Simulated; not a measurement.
Theory: DFT PBE, scalar-relativistic, plane waves, PAW. All cells share a 420 eV cutoff and Γ-centred k meshes spaced at most about 0.3 Å⁻¹ (about 0.25 or finer for metals, 2π included). Spin is collinear in cells that carry moments; the others ran without spin or lost their moments.

Temperature and zero-point effects are left out.

Two relaxed structures of ZrMn₂N₂:

A. (opposed moments near 1.1 μB on the magnetic atoms, averaged by element; signs in the order of the file 0 0 + + − − 0 0 0 0)

```
CELL_PARAMETERS angstrom
3.00971 0.00000 0.00000
-1.50485 2.60648 0.00000
0.00000 0.00000 13.40133
ATOMIC_POSITIONS crystal
Zr 0.00000 0.00000 0.75000
Zr 0.00000 0.00000 0.25000
Mn 0.33333 0.66667 0.57509
Mn 0.66667 0.33333 0.42491
Mn 0.33333 0.66667 0.07509
Mn 0.66667 0.33333 0.92491
N 0.33333 0.66667 0.85844
N 0.66667 0.33333 0.14156
N 0.33333 0.66667 0.35844
N 0.66667 0.33333 0.64156
```

B. (no moments)

```
CELL_PARAMETERS angstrom
3.01578 0.00000 0.00000
-1.50789 2.61174 0.00000
0.00000 0.00000 6.61500
ATOMIC_POSITIONS crystal
Zr 0.00000 0.00000 0.00000
Mn 0.33333 0.66667 0.65203
Mn 0.66667 0.33333 0.34797
N 0.33333 0.66667 0.22263
N 0.66667 0.33333 0.77737
```

Task: Which magnetic state is lower, and by how much?

Result: A is lower, by 56 meV/atom. The two are one arrangement of atoms in two magnetic states, so this is the energy between those states, with the strain that each brings. A has space group P-3m1 (No. 164), 10.5 Å³/atom and no gap on its mesh; B has space group P-3m1 (No. 164), 10.4 Å³/atom and no gap. Both come from invented guesses. The lowest form computed isn't among them: it has space group Immm (No. 71), 11.5 Å³/atom and lies 26 meV/atom below the best shown.

Another magnetic order may lie lower.
